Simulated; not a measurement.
# A C vacancy in 4H-SiC, 191 atoms, charge 0 (h site)

All numbers come from an electronic-structure code (PAW, plane waves, no spin–orbit coupling) at the single k point (¼, ¼, ¼) without its symmetry partners. The atoms were relaxed with PBEsol in a fixed cell; other functionals are single points on those atoms unless said otherwise. The valence top and gap of the host come from its small cell on a dense mesh, with the band extrema sought between the mesh points, lined up by the mean potential, PBEsol gap 2.12 eV, HSE06 gap 3.14 eV, r²SCAN gap 2.60 eV.

Cell: a = 12.312 Å, b = 15.994 Å, c = 10.076 Å, α = 90.00°, β = 90.00°, γ = 90.00°.

Nearest atoms after relaxation, from the placed atom (for vacancies from the middle of the vacant sites): Si at 1.80 Å, Si at 1.82 Å, Si at 1.84 Å, Si at 1.86 Å, C at 2.94 Å, C at 2.94 Å, C at 2.95 Å, C at 3.01 Å.

Chemical potentials μ are those of reference phases of the elements at zero temperature by the same functional (the usual solids, diamond for C, grey Sn, and the molecules H2, N2, O2, F2, Cl2, Br2 and S8).

```csv
functional,E(defect) − E(host) − Σ nμ + q·E_VBM (eV),monopole (eV),alignment (eV),formation energy at E_F = VBM (eV),moment (μB),"wall time, shared host"
PBEsol,4.41,0.00,0.00,4.41,0 (no spin),21 s on NVIDIA GB300 (relaxation)
HSE06,5.03,0.00,0.00,5.03,0 (no spin),82 s on NVIDIA GB300
r²SCAN,5.15,0.00,0.00,5.15,0 (no spin),9.9 s on NVIDIA GB300
```

HSE06 one-electron levels near the gap (the ten most localised at most), from the host's valence top:

```
level (eV)  spin  filling  atoms sharing it  element of the atom with most weight
     -0.16  both     2.00             136.9                                spread
      1.19  both     2.00              13.5                                    Si
      3.05  both     0.00              15.5                                    Si
      3.32  both     0.00              13.9                                    Si
```

r²SCAN one-electron levels near the gap (the ten most localised at most), from the host's valence top:

```
level (eV)  spin  filling  atoms sharing it  element of the atom with most weight
     -0.30  both     2.00             126.2                                spread
     -0.15  both     2.00             136.1                                spread
      1.08  both     2.00              13.9                                    Si
      2.48  both     0.00              14.5                                    Si
      2.73  both     0.00              13.1                                    Si
```

All elements are taken at their own reference at once; growth conditions shift these energies, within the limits that competing phases set.

One k point and a cell of this size can leave errors of several tenths of an eV in such numbers.
